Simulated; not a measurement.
Put Sn₂TeAs₂ in R-3m (No. 166): Sn on 6c; Te on 3a; As on 6c. This trial cell of Sn₂TeAs₂ was written down by chemical analogy.

Level of theory: DFT PBE, scalar-relativistic, plane waves, PAW. Cutoff 420 eV, Γ-centred mesh, Gaussian smearing, no spin polarisation.

The zero of energy is the elements' standard structures at the same level; no fitted shifts are applied. The references include grey tin.

Question: Give the relaxed lattice parameters and positions.

Answer:

Space group R-3m:H (No. 166). a = 4.208 Å, b = 4.208 Å, c = 25.764 Å, α = 90.00°, β = 90.00°, γ = 120.00°
| atom | site | symmetry | x | y | z |
| --- | --- | --- | --- | --- | --- |
| Sn | 6c | 3m | 0.6667 | 0.3333 | 0.7449 |
| Te | 3a | -3m | 0.0000 | 0.0000 | 0.0000 |
| As | 6c | 3m | 0.0000 | 0.0000 | 0.8017 |

Sn is surrounded by 3 As at 2.84 Å and 3 Te at 3.16 Å; Te has 6 Sn at 3.16 Å; As is surrounded by 3 Sn at 2.84 Å and 3 As at 2.93 Å. Another local minimum with the same sites may exist.

Question: And its energy and gap?

Answer: The formation energy is −0.01 eV/atom. The gap on the 12×12×12 mesh of the 5-atom cell is 0 eV (a metal). The formation energy is too near zero to say whether this cell lies below the elements.

The last run used Gaussian smearing of 0.10 eV. The k mesh leaves some 4 meV/atom of noise in the energy of each metallic cell. Spin–orbit coupling, which can matter for Te, is left out. The reference forms of As and Te are held partly by dispersion forces, which this level lacks. A structure relaxed within its symmetry needn't be a true minimum. Another cell of the same search, in Cmc2_1, lies 37 meV/atom lower, so this cell isn't the stable form at this level.

Time and hardware: 3 of the runs behind this (PBE cell relaxation; inputs of 5 to 10 atoms) took 65 s to 10 min of wall time each, on one thread of Intel Xeon Platinum 8259CL (Skylake/Cascade Lake). Launch command: `dft run input.yaml --threads 1 --pin off --max-ram 2560MiB --backend cpu --events-out ev --progress --plain --runs-dir out`. The hosts were shared, so the times are rough. The program was a development build.
